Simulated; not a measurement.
LaBi (zincblende), relaxed with r2SCAN. Space group F-43m (No. 216), cubic; conventional cell a = 7.388 Å, 50.41 Å³ an atom. Around La lie 4 Bi at 3.20 Å; around Bi lie 4 La at 3.20 Å.

The axes x, y and z are those of this cell:
```yaml
crystal:
  lattice:
    - [0.00000, 3.69402, 3.69402]
    - [3.69402, 0.00000, 3.69402]
    - [3.69402, 3.69402, 0.00000]
  atoms:
    - { symbol: La, position: [0.00000, 0.00000, 0.00000] }
    - { symbol: Bi, position: [0.25000, 0.25000, 0.25000] }
```

Unstrained: The HSE06 gap is direct at W: 1.738 eV. Meshes: HSE06 4×4×4. Strains are changes of length per length. After each strain the atoms were relaxed again with r2SCAN within the symmetry that the strain leaves, so tilts or polar shifts that break it weren't tested; points keep the names that they have in the unstrained zone. Spin-unpolarised throughout. Whether this structure exists isn't addressed.

Q: Estimate what biaxial +4.82 % in x and y, z held does to the gap.

A: HSE06: the gap goes from 1.738 to 1.725 eV (-0.013 eV); it turns from direct (W) to indirect (X → W [(1/4, -1/4, -1/2)]); least and direct gap lie within 0.04 eV, so its kind isn't settled.

Q: Apply uniaxial +4.16 % along z, other directions held. How far does the gap move, against the unstrained cell?

A: HSE06: the gap goes from 1.738 to 1.701 eV (-0.037 eV); the edges move from W to X.

Q: Apply uniaxial -1.51 % along x, other directions held. How far does the gap move, against the unstrained cell?

A: HSE06: the gap goes from 1.738 to 1.697 eV (-0.041 eV).

Spin-orbit coupling is left out; in compounds of Pb, Bi, Tl or Hg it can lower a gap by up to about 1 eV, split its edges or invert the bands.

The meshes of the hybrids are coarse, so their gaps aren't converged to the digits shown.

Timing: 4 timed runs behind this (HSE06 single point; inputs of 2 atoms) took 31 to 52 s of wall time each, on 2 to 4 threads (processor not recorded). Launch command of the longest: `dft run input.yaml --threads 2 --pin off --max-ram 2211MiB --backend cpu --events-out ev --progress --plain --runs-dir out`. The program was a development build.
